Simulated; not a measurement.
# Ca on Y(0001): change of the work function, part 2 of 6

Wanted: Δφ(θ) for Ca/Y(0001), starting from the hcp site.

Plane-wave DFT, PBE, built-in PAW (the session's first sound run).

So far, work function, upper face (eV): step 2 (the clean slab) 3.35.

## Step 3: Adsorbate added, k-mesh 4×4×1, coverage 0.111 ML

System of this step: Ca/Y(0001). The cell holds 37 atoms: 36 Y and 1 Ca. Its edges and angles: a = 10.950 Å, b = 10.950 Å, c = 29.745 Å, α = 90.0°, β = 90.0°, γ = 60.0°. Vacuum lies along c.

The clean slab as it ended is repeated in the plane and the adsorbate is set on one face; the cell's size fixes the coverage, and the k-mesh shrinks with it to keep the sampling density about even. Adsorbate and upper layers relax, since the dipole depends on the height.

Contents of input.yaml:

```yaml
crystal:
  lattice:
    - [10.95, 0.0, 0.0]
    - [5.475, 9.4829781714, 0.0]
    - [0.0, 0.0, 29.7453839657]
  atoms:
    - { symbol: "Y", position: [0.2222222222, 0.2222222222, 0.3025679551] }
    - { symbol: "Y", position: [0.0, 0.0, 0.3989551795] }
    - { symbol: "Y", position: [0.2222222222, 0.2222222222, 0.4962338179] }
    - { symbol: "Y", position: [0.0, 0.0, 0.589392024] }
    - { symbol: "Y", position: [0.2222222222, 0.5555555556, 0.3025679551] }
    - { symbol: "Y", position: [0.0, 0.3333333333, 0.3989551795] }
    - { symbol: "Y", position: [0.2222222222, 0.5555555556, 0.4962338179] }
    - { symbol: "Y", position: [0.0, 0.3333333333, 0.589392024] }
    - { symbol: "Y", position: [0.2222222222, 0.8888888889, 0.3025679551] }
    - { symbol: "Y", position: [0.0, 0.6666666667, 0.3989551795] }
    - { symbol: "Y", position: [0.2222222222, 0.8888888889, 0.4962338179] }
    - { symbol: "Y", position: [0.0, 0.6666666667, 0.589392024] }
    - { symbol: "Y", position: [0.5555555556, 0.2222222222, 0.3025679551] }
    - { symbol: "Y", position: [0.3333333333, 0.0, 0.3989551795] }
    - { symbol: "Y", position: [0.5555555556, 0.2222222222, 0.4962338179] }
    - { symbol: "Y", position: [0.3333333333, 0.0, 0.589392024] }
    - { symbol: "Y", position: [0.5555555556, 0.5555555556, 0.3025679551] }
    - { symbol: "Y", position: [0.3333333333, 0.3333333333, 0.3989551795] }
    - { symbol: "Y", position: [0.5555555556, 0.5555555556, 0.4962338179] }
    - { symbol: "Y", position: [0.3333333333, 0.3333333333, 0.589392024] }
    - { symbol: "Y", position: [0.5555555556, 0.8888888889, 0.3025679551] }
    - { symbol: "Y", position: [0.3333333333, 0.6666666667, 0.3989551795] }
    - { symbol: "Y", position: [0.5555555556, 0.8888888889, 0.4962338179] }
    - { symbol: "Y", position: [0.3333333333, 0.6666666667, 0.589392024] }
    - { symbol: "Y", position: [0.8888888889, 0.2222222222, 0.3025679551] }
    - { symbol: "Y", position: [0.6666666667, 0.0, 0.3989551795] }
    - { symbol: "Y", position: [0.8888888889, 0.2222222222, 0.4962338179] }
    - { symbol: "Y", position: [0.6666666667, 0.0, 0.589392024] }
    - { symbol: "Y", position: [0.8888888889, 0.5555555556, 0.3025679551] }
    - { symbol: "Y", position: [0.6666666667, 0.3333333333, 0.3989551795] }
    - { symbol: "Y", position: [0.8888888889, 0.5555555556, 0.4962338179] }
    - { symbol: "Y", position: [0.6666666667, 0.3333333333, 0.589392024] }
    - { symbol: "Y", position: [0.8888888889, 0.8888888889, 0.3025679551] }
    - { symbol: "Y", position: [0.6666666667, 0.6666666667, 0.3989551795] }
    - { symbol: "Y", position: [0.8888888889, 0.8888888889, 0.4962338179] }
    - { symbol: "Y", position: [0.6666666667, 0.6666666667, 0.589392024] }
    - { symbol: Ca, position: [0.2222222222, 0.2222222222, 0.6974320449] }
kpoints:
  mp_grid: { grid: [4, 4, 1] }
hamiltonian:
  xc: pbe
scf:
  occupations: { method: fermi_dirac, width: 0.1 }
  convergence: { dr2_threshold: 1.0e-08 }
efield:
  axis: 3
  dipole_correction: true
  ramp_position: 0.97
  ramp_width: 0.06
relax:
  f_tol: 0.02
  max_steps: 60
  constraints:
    - { sites: [0, 1, 4, 5, 8, 9, 12, 13, 16, 17, 20, 21, 24, 25, 28, 29, 32, 33] }
output:
  bader: true
  write_potential: true
  write_density: true
  volumetric_format: npy
```

Run with:

```console
$ dft run input.yaml --threads 8 --pin off --max-ram 12288MiB --backend cpu --events-out ev --progress --plain --runs-dir out
```

Numbers of over 12 decimals in the logs are rounded to 6 here.

The log of the run:

```text
[...]
Crystal: 37 atoms, lattice volume = 3088.719 Å³
Basis set: ecut = 420 eV, 60411 PW (Γ), exchange–correlation on 150×150×400 points (8 copies of the dense FFT grid, shifted against one another)
Bands: 244, of which v1, the nominal top of the filled ones, is band 203 counted from 1 (202 counted from 0)
Symmetry: 6 space group operations
[...]
k-points: 4 of 16 (time reversal used)
[...]
SCF iter   1: F=—  HF=-140357.700566 eV  |F-HF|=—  |Δ(HF+E_count)|=         —  Δρ=4.16e-3  dr2=2.46e1  ethr=1.77e-3  p=0.418 e·Å  D=2.45e-2 V/Å  ΔV_dip=-0.73 eV  dr2_dipole=6.95e0  V_vac-E_F(+/−)=2.28/3.01 eV  ⟨swp⟩=12.8  Hψ=5053  notcnv=0
[...]
SCF iter  11: F=-140357.166289 eV  HF=-140357.166289 eV  |F-HF|=2.24e-9  |Δ(HF+E_count)|=   8.53e-8  Δρ=2.43e-7  dr2=4.05e-9  ethr=2.46e-12  p=0.268 e·Å  D=1.57e-2 V/Å  ΔV_dip=-0.47 eV  dr2_dipole=9.35e-11  V_vac-E_F(+/−)=2.90/3.36 eV  ⟨swp⟩=18.2  Hψ=10858  notcnv=0
SCF 1 converged in 11 iterations: F = -140357.166289 eV  dr2 = 4.05e-9
  Residual-converged pass: ⟨swp⟩=1.2  Hψ=993  notcnv=0  max |occ|·‖R‖ = 6.5e-9 eV (tolerance 1.0e-8 eV)  dr2=4.05e-9  dr2_onsite=3.51e-11  max |Δocc| = 6.9e-12
[...]
relax step   1: F+E_penalty+E_count = -140357.16628878 eV  Δ(F+E_penalty+E_count) = +0.000e0 eV  max|allowed force component| = 5.331e-1 eV/Å  Δτ_max = 0.0000 Å  (11 SCF iters, accepted)
[...]
SCF iter  10: F=-140357.264624 eV  HF=-140357.264624 eV  |F-HF|=1.60e-9  |Δ(HF+E_count)|=   2.08e-8  Δρ=1.99e-7  dr2=3.95e-9  ethr=2.46e-12  p=0.264 e·Å  D=1.54e-2 V/Å  ΔV_dip=-0.46 eV  dr2_dipole=5.59e-10  V_vac-E_F(+/−)=2.90/3.36 eV  ⟨swp⟩=14.5  Hψ=8794  notcnv=0
SCF 2 converged in 10 iterations: F = -140357.264624 eV  dr2 = 3.95e-9
relax step   2: F+E_penalty+E_count = -140357.26462431 eV  Δ(F+E_penalty+E_count) = -9.834e-2 eV  max|allowed force component| = 4.308e-1 eV/Å  Δτ_max = 0.1658 Å  (10 SCF iters, accepted)
SCF iter   1: F=—  HF=-140357.318287 eV  |F-HF|=—  |Δ(HF+E_count)|=         —  Δρ=1.05e-3  dr2=2.10e-1  ethr=9.20e-4  p=0.264 e·Å  D=1.54e-2 V/Å  ΔV_dip=-0.46 eV  dr2_dipole=3.95e-3  V_vac-E_F(+/−)=2.91/3.37 eV  ⟨swp⟩=9.8  Hψ=3059  notcnv=0
[...]
SCF iter  10: F=-140357.317523 eV  HF=-140357.317523 eV  |F-HF|=1.28e-9  |Δ(HF+E_count)|=   4.24e-8  Δρ=2.08e-7  dr2=5.90e-9  ethr=2.46e-12  p=0.233 e·Å  D=1.37e-2 V/Å  ΔV_dip=-0.41 eV  dr2_dipole=8.72e-14  V_vac-E_F(+/−)=2.96/3.36 eV  ⟨swp⟩=15.0  Hψ=8997  notcnv=0
SCF 3 converged in 10 iterations: F = -140357.317523 eV  dr2 = 5.90e-9
relax step   3: F+E_penalty+E_count = -140357.31752299 eV  Δ(F+E_penalty+E_count) = -5.290e-2 eV  max|allowed force component| = 8.355e-2 eV/Å  Δτ_max = 0.1969 Å  (10 SCF iters, accepted)
[...]
relax step   4: F+E_penalty+E_count = -140357.32349550 eV  Δ(F+E_penalty+E_count) = -5.973e-3 eV  max|allowed force component| = 3.331e-2 eV/Å  Δτ_max = 0.0603 Å  (9 SCF iters, accepted)
[...]
relax step   5: F+E_penalty+E_count = -140357.32327813 eV  Δ(F+E_penalty+E_count) = +2.174e-4 eV  max|allowed force component| = 3.834e-2 eV/Å  Δτ_max = 0.0288 Å  (9 SCF iters, rejected (line search))
SCF iter   1: F=—  HF=-140357.326280 eV  |F-HF|=—  |Δ(HF+E_count)|=         —  Δρ=3.02e-4  dr2=2.78e-2  ethr=5.55e-5  p=0.235 e·Å  D=1.38e-2 V/Å  ΔV_dip=-0.41 eV  dr2_dipole=4.92e-4  V_vac-E_F(+/−)=2.95/3.36 eV  ⟨swp⟩=8.0  Hψ=2513  notcnv=0
[...]
SCF iter   8: F=-140357.324412 eV  HF=-140357.324412 eV  |F-HF|=2.15e-9  |Δ(HF+E_count)|=   2.08e-8  Δρ=2.29e-7  dr2=4.08e-9  ethr=2.46e-12  p=0.235 e·Å  D=1.38e-2 V/Å  ΔV_dip=-0.41 eV  dr2_dipole=1.44e-10  V_vac-E_F(+/−)=2.95/3.36 eV  ⟨swp⟩=12.2  Hψ=8375  notcnv=0
SCF 6 converged in 8 iterations: F = -140357.324412 eV  dr2 = 4.08e-9
relax step   6: F+E_penalty+E_count = -140357.32441174 eV  Δ(F+E_penalty+E_count) = -9.162e-4 eV  max|allowed force component| = 2.163e-3 eV/Å  Δτ_max = 0.0109 Å  (8 SCF iters, accepted)
NSCF: frozen V_eff on 4 k-points
[...]
SCF converged after 8 iterations
Free energy (F): -140357.324412 eV
[...]
Internal energy: -140354.650597 eV  (E = F + TS)
E sigma→0 (E₀):  -140355.987504 eV
Entropy (-TS):   -2.673815 eV (-72.265 meV/atom)
Fermi energy:    1.844991 eV
Dipole field:    D = 0.013749 V/Å  (p = 0.234692 e·Å, saw-weighted, corrected)
Work function:   Φ+ = 2.9543 eV   Φ− = 3.3633 eV
[...]
--- Forces (eV/Å), atoms counted from 1 ---
  atom   1  Y      0.00000000    -0.00000000     0.17567518
  atom   2  Y     -0.03236676    -0.01868696    -0.15474519
  atom   3  Y      0.00000000    -0.00000000    -0.00069119
  atom   4  Y      0.00164466     0.00094955    -0.00014397
  atom   5  Y     -0.00008307     0.00169246     0.17767986
  atom   6  Y     -0.03365103     0.01942843    -0.21286364
  atom   7  Y     -0.00068149     0.00081036     0.00119506
  atom   8  Y      0.00076771    -0.00044324     0.00004010
  atom   9  Y     -0.00150725    -0.00077429     0.17767986
  atom  10  Y     -0.00000000     0.03737392    -0.15474519
  atom  11  Y     -0.00104254     0.00018501     0.00119506
  atom  12  Y      0.00000000    -0.00189909    -0.00014397
  atom  13  Y      0.00142418    -0.00091817     0.17767986
  atom  14  Y     -0.00000000    -0.03885686    -0.21286364
  atom  15  Y      0.00036105    -0.00099537     0.00119506
  atom  16  Y      0.00000000     0.00088648     0.00004010
  atom  17  Y      0.00000000    -0.00000000     0.18273999
  atom  18  Y      0.03365103     0.01942843    -0.21286364
  atom  19  Y      0.00000000    -0.00000000     0.00086610
  atom  20  Y     -0.00076771    -0.00044324     0.00004010
  atom  21  Y      0.00150725    -0.00077429     0.17767986
  atom  22  Y      0.00941116    -0.00543353    -0.17038570
  atom  23  Y      0.00104254     0.00018501     0.00119506
  atom  24  Y     -0.00030509     0.00017614    -0.00039973
  atom  25  Y     -0.00142418    -0.00091817     0.17767986
  atom  26  Y      0.03236676    -0.01868696    -0.15474519
  atom  27  Y     -0.00036105    -0.00099537     0.00119506
  atom  28  Y     -0.00164466     0.00094955    -0.00014397
  atom  29  Y      0.00008307     0.00169246     0.17767986
  atom  30  Y     -0.00000000     0.01086707    -0.17038570
  atom  31  Y      0.00068149     0.00081036     0.00119506
  atom  32  Y      0.00000000    -0.00035229    -0.00039973
  atom  33  Y      0.00000000    -0.00000000     0.18154888
  atom  34  Y     -0.00941116    -0.00543353    -0.17038570
  atom  35  Y      0.00000000    -0.00000000    -0.00007245
  atom  36  Y      0.00030509     0.00017614    -0.00039973
  atom  37  Ca     0.00000000    -0.00000000     0.00216312
  max |Σ_I F_I| component: 1.52e-5 eV/Å
--- Band table (eV) ---
  k-point 0: bands = [... 199 lower, 1.7548, 1.7548, 1.7606, 1.7615, 1.8369, 1.8369, 1.8512, 1.8512, ... 37 higher]
  k-point 1: bands = [... 199 lower, 1.7566, 1.7662, 1.7994, 1.8002, 1.8478, 1.8938, 1.8998, 1.9174, ... 37 higher]
  k-point 2: bands = [... 199 lower, 1.7683, 1.7996, 1.8092, 1.8179, 1.8430, 1.9250, 1.9535, 1.9703, ... 37 higher]
  k-point 3: bands = [... 199 lower, 1.7827, 1.7868, 1.8267, 1.8352, 1.8382, 1.8578, 1.8897, 1.8974, ... 37 higher]
--- Relaxed structure (6 steps of the walk, 5 accepted, 0 SCFs on fresh bases) ---
  F+E_penalty+E_count = -140357.32441174 eV   max|allowed force component| = 2.163e-3 eV/Å
  atoms:
    - { symbol: Y, position: [0.222222, 0.222222, 0.302568] }
    - { symbol: Y, position: [-1.1111125783211261e-11, -1.111112578321126e-11, 0.398955] }
    - { symbol: Y, position: [0.222222, 0.222222, 0.493165] }
    - { symbol: Y, position: [0.00413152, 0.00413152, 0.592856] }
    - { symbol: Y, position: [0.222222, 0.555556, 0.302568] }
    - { symbol: Y, position: [2.2222224060897133e-11, 0.333333, 0.398955] }
    - { symbol: Y, position: [0.220635, 0.557863, 0.495901] }
    - { symbol: Y, position: [0.00270577, 0.331980, 0.585593] }
    - { symbol: Y, position: [0.222222, 0.888889, 0.302568] }
    - { symbol: Y, position: [-1.1111056519297335e-11, 0.666667, 0.398955] }
    - { symbol: Y, position: [0.220635, 0.888169, 0.495901] }
    - { symbol: Y, position: [0.00413152, 0.658404, 0.592856] }
    - { symbol: Y, position: [0.555556, 0.222222, 0.302568] }
    - { symbol: Y, position: [0.333333, 2.2222210308134437e-11, 0.398955] }
    - { symbol: Y, position: [0.557863, 0.220635, 0.495901] }
    - { symbol: Y, position: [0.331980, 0.00270577, 0.585593] }
    - { symbol: Y, position: [0.555556, 0.555556, 0.302568] }
    - { symbol: Y, position: [0.333333, 0.333333, 0.398955] }
    - { symbol: Y, position: [0.555556, 0.555556, 0.497647] }
    - { symbol: Y, position: [0.331980, 0.331980, 0.585593] }
    - { symbol: Y, position: [0.555556, 0.888889, 0.302568] }
    - { symbol: Y, position: [0.333333, 0.666667, 0.398955] }
    - { symbol: Y, position: [0.557863, 0.888169, 0.495901] }
    - { symbol: Y, position: [0.330620, 0.668023, 0.590285] }
    - { symbol: Y, position: [0.888889, 0.222222, 0.302568] }
    - { symbol: Y, position: [0.666667, -1.111112578321126e-11, 0.398955] }
    - { symbol: Y, position: [0.888169, 0.220635, 0.495901] }
    - { symbol: Y, position: [0.658404, 0.00413152, 0.592856] }
    - { symbol: Y, position: [0.888889, 0.555556, 0.302568] }
    - { symbol: Y, position: [0.666667, 0.333333, 0.398955] }
    - { symbol: Y, position: [0.888169, 0.557863, 0.495901] }
    - { symbol: Y, position: [0.668023, 0.330620, 0.590285] }
    - { symbol: Y, position: [0.888889, 0.888889, 0.302568] }
    - { symbol: Y, position: [0.666667, 0.666667, 0.398955] }
    - { symbol: Y, position: [0.888889, 0.888889, 0.498664] }
    - { symbol: Y, position: [0.668023, 0.668023, 0.590285] }
    - { symbol: Ca, position: [0.222222, 0.222222, 0.683539] }
--- Bader charges: 37 sites ---
  site symbol  charge [e]  shift [e] shared [e]
     0      Y     -0.0909     0.0000    -0.1195
     1      Y      0.2138     0.0000     0.1405
     2      Y      0.1057     0.0000    -0.0437
     3      Y     -0.1439     0.0000    -0.1445
     4      Y     -0.0724     0.0000    -0.1012
     5      Y      0.2004     0.0000     0.0896
     6      Y      0.2195     0.0000     0.1260
     7      Y     -0.1336     0.0000    -0.1513
     8      Y     -0.0725     0.0000    -0.1013
     9      Y      0.2138     0.0000     0.1405
    10      Y      0.2195     0.0000     0.1260
    11      Y     -0.1440     0.0000    -0.1445
    12      Y     -0.0725     0.0000    -0.1013
    13      Y      0.2004     0.0000     0.0896
    14      Y      0.2195     0.0000     0.1260
    15      Y     -0.1337     0.0000    -0.1514
    16      Y     -0.0664     0.0000    -0.0961
    17      Y      0.2004     0.0000     0.0896
    18      Y      0.2841     0.0000     0.2179
    19      Y     -0.1337     0.0000    -0.1514
    20      Y     -0.0725     0.0000    -0.1013
    21      Y      0.1561     0.0000     0.0797
    22      Y      0.2195     0.0000     0.1260
    23      Y     -0.0520     0.0000    -0.0966
    24      Y     -0.0725     0.0000    -0.1013
    25      Y      0.2138     0.0000     0.1405
    26      Y      0.2195     0.0000     0.1260
    27      Y     -0.1439     0.0000    -0.1445
    28      Y     -0.0725     0.0000    -0.1013
    29      Y      0.1561     0.0000     0.0797
    30      Y      0.2195     0.0000     0.1260
    31      Y     -0.0520     0.0000    -0.0966
    32      Y     -0.0597     0.0000    -0.0881
    33      Y      0.1561     0.0000     0.0797
    34      Y     -0.1822     0.0000    -0.1959
    35      Y     -0.0520     0.0000    -0.0966
    36     Ca      0.4250     0.0000     0.4250
  maxima off the nuclei: 20, with 2.0200 electrons
  on the straight line to a nucleus their density falls by 8.2e-6 to 3.7e-3 of itself; PAW files or a low cutoff
  can make one that falls by little (a run on other files and one at a higher cutoff tell): if they did, read the shared
  charge, to which what the maxima have on the atom's side is counted
  estimated error of the sums over rays = 8.3e-4 e
```

Elapsed: 19 min, on 8 threads of Arm Neoverse N1, shared host; peak memory 9.6 GiB.

Relaxation path:

```
step  energy less that of the first step (eV)  largest force component (eV/Å)
   1                                   0.0000                          0.5331
   2                                  -0.0983                          0.4308
   3                                  -0.1512                          0.0836
   4                                  -0.1572                          0.0333
   5                                  -0.1570                          0.0383
   6                                  -0.1581                          0.0022
```

Relaxation step 5 was tried and not accepted.

Forces are held to the 6 operations that the run works with; a distortion that breaks them can't arise in this run.

The atoms that moved most (Å):

```
atom      dx      dy      dz  length
Ca37   0.000   0.000  -0.413   0.413
 Y12   0.000  -0.078   0.103   0.129
  Y4   0.068   0.039   0.103   0.129
 Y28  -0.068   0.039   0.103   0.129
  Y8   0.022  -0.013  -0.113   0.116
 Y16   0.000   0.026  -0.113   0.116
 Y20  -0.022  -0.013  -0.113   0.116
  Y3   0.000   0.000  -0.091   0.091
```

The relaxed structure:

```cif
data_structure
_symmetry_space_group_name_H-M 'P 1'
_symmetry_Int_Tables_number 1
_cell_length_a 10.9500
_cell_length_b 10.9500
_cell_length_c 29.7454
_cell_angle_alpha 90.000
_cell_angle_beta 90.000
_cell_angle_gamma 60.000
_cell_volume 3088.72
loop_
_atom_site_label
_atom_site_type_symbol
_atom_site_fract_x
_atom_site_fract_y
_atom_site_fract_z
_atom_site_occupancy
Y1 Y 0.22222 0.22222 0.30257 1
Y2 Y 0.00000 0.00000 0.39896 1
Y3 Y 0.22222 0.22222 0.49316 1
Y4 Y 0.00413 0.00413 0.59286 1
Y5 Y 0.22222 0.55556 0.30257 1
Y6 Y 0.00000 0.33333 0.39896 1
Y7 Y 0.22063 0.55786 0.49590 1
Y8 Y 0.00271 0.33198 0.58559 1
Y9 Y 0.22222 0.88889 0.30257 1
Y10 Y 0.00000 0.66667 0.39896 1
Y11 Y 0.22063 0.88817 0.49590 1
Y12 Y 0.00413 0.65840 0.59286 1
Y13 Y 0.55556 0.22222 0.30257 1
Y14 Y 0.33333 0.00000 0.39896 1
Y15 Y 0.55786 0.22063 0.49590 1
Y16 Y 0.33198 0.00271 0.58559 1
Y17 Y 0.55556 0.55556 0.30257 1
Y18 Y 0.33333 0.33333 0.39896 1
Y19 Y 0.55556 0.55556 0.49765 1
Y20 Y 0.33198 0.33198 0.58559 1
Y21 Y 0.55556 0.88889 0.30257 1
Y22 Y 0.33333 0.66667 0.39896 1
Y23 Y 0.55786 0.88817 0.49590 1
Y24 Y 0.33062 0.66802 0.59029 1
Y25 Y 0.88889 0.22222 0.30257 1
Y26 Y 0.66667 0.00000 0.39896 1
Y27 Y 0.88817 0.22063 0.49590 1
Y28 Y 0.65840 0.00413 0.59286 1
Y29 Y 0.88889 0.55556 0.30257 1
Y30 Y 0.66667 0.33333 0.39896 1
Y31 Y 0.88817 0.55786 0.49590 1
Y32 Y 0.66802 0.33062 0.59029 1
Y33 Y 0.88889 0.88889 0.30257 1
Y34 Y 0.66667 0.66667 0.39896 1
Y35 Y 0.88889 0.88889 0.49866 1
Y36 Y 0.66802 0.66802 0.59029 1
Ca37 Ca 0.22222 0.22222 0.68354 1
```

Numbers from this step:

```
energy at zero smearing        : -140355.9875 eV
work function, upper face      : 2.954 eV
work function, lower face      : 3.363 eV
dipole along the normal        : 0.2347 e·Å
step between the vacuum levels : -0.4090 eV
```

Running mean over 2.867 Å of the planar mean; the ramp of the sawtooth is left out. Table of electron's electrostatic potential energy less the Fermi level by z:

z (Å), electron's electrostatic potential energy less the Fermi level (eV) and a bar from the least value:
```
      3.5       3.36 ##############################
      4.0       3.36 ##############################
      4.5       3.35 ##############################
      5.0       3.31 ##############################
      5.5       3.23 ##############################
      6.0       3.02 #############################
      6.5       2.49 ###########################
      7.0       1.15 #######################
      7.5      -1.41 ###############
      8.0      -4.08 ######
      8.5      -5.54 #
      9.0      -5.83 
      9.5      -5.73 #
     10.0      -5.57 #
     10.5      -5.48 #
     11.0      -5.45 #
     11.5      -5.46 #
     12.0      -5.48 #
     12.5      -5.48 #
     13.0      -5.43 ##
     13.5      -5.41 ##
     14.0      -5.44 #
     14.5      -5.46 #
     15.0      -5.51 #
     15.5      -5.69 #
     16.0      -5.89 
     16.5      -5.90 
     17.0      -5.80 
     17.5      -5.77 
     18.0      -5.50 #
     18.5      -4.26 #####
     19.0      -1.94 #############
     19.5       0.38 ####################
     20.0       1.64 ########################
     20.5       2.09 ##########################
     21.0       2.26 ##########################
     21.5       2.43 ###########################
     22.0       2.67 ############################
     22.5       2.84 ############################
     23.0       2.90 #############################
     23.5       2.93 #############################
     24.0       2.95 #############################
     24.5       2.95 #############################
     25.0       2.95 #############################
     25.5       2.95 #############################
     26.0       2.95 #############################
     26.5       2.95 #############################
```

The relaxation took 6 steps and lowered the energy by 0.16 eV; the largest force on the free atoms ends at 0.0022 eV/Å.

The covered face has 2.95 eV, -0.40 eV against the clean one; the bare back face has moved by -0.00 eV, a measure of how thin the slab is.

(Part 2 of 6 ends here.)

[Logs are printed without paths, hosts, clocks, repeated set-up lines and the standing remarks that a program may print on its own settings, such as how far it seeks lower states.]

[Hosts, paths, dates, database ids (printed as entryN), source tags and the programs' standing remarks are cut or masked in the printed files.]

[Maps of the electrostatic potential energy from the program leave out the sawtooth potential of an applied field or a dipole correction, so their vacuum need not be flat; planar profiles and work functions include it.]
